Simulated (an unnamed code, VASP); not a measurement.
One calculation of SrTe, two programs

```xyz
2
Lattice="-0.0603 3.2924 3.2924 3.2924 -0.0603 3.2924 3.2924 3.2924 -0.0603" Properties=species:S:1:pos:R:3 pbc="T T T"
Sr    0.0000    0.0000    0.0000
Te    3.2622    3.2622    3.2622
```

Change from the starting cell: shear_111 strain -2.7%.

Alike in both runs: task single point; functional PBE; k mesh 6 × 6 × 6; occupations fermi-dirac, width 0.02 eV; no spin polarisation.

|  | VASP | unnamed code |
| --- | --- | --- |
| version | VASP 6.6.1 | unnamed code |
| potentials or method | VASP PAW PBE potentials, release 64 (Sr_sv, Te) | plane waves, PAW |
| plane-wave cutoff (eV) | 520 | 420 |
| valence electrons in the cell | 16 | 26 |

VASP gave:

| Quantity | Value |
| --- | --- |
| gap on the k mesh at the Fermi level (eV) | 1.59 |
| pressure (GPa) | 1.2 |
| largest component of the traceless stress (GPa) | 0.26 |

Task: Which values does the unnamed code return?

Result: gap on the k mesh at the Fermi level (eV): 1.61; pressure (GPa): 1.1; largest component of the traceless stress (GPa): 0.26.

The functional is the same, so the differences come from potentials, cutoffs and numerics. The two sets of potentials don't hold the same shells in valence.

Caveats: spin-orbit coupling is left out, which moves the levels of the heavy elements. A k mesh can miss the band edges.

Run times:

- unnamed code: 0.89 s of wall time on 4 threads of an Arm Neoverse V2, started by `dft run input.yaml --threads 4 --pin off --max-ram 3686MiB --backend cpu --events-out ev --progress --plain --runs-dir out`.

Each run was timed once on a host shared with other jobs, which can slow it. A run may also have computed things that aren't shown. The unnamed code was a development build. These times show the scale of the cost.
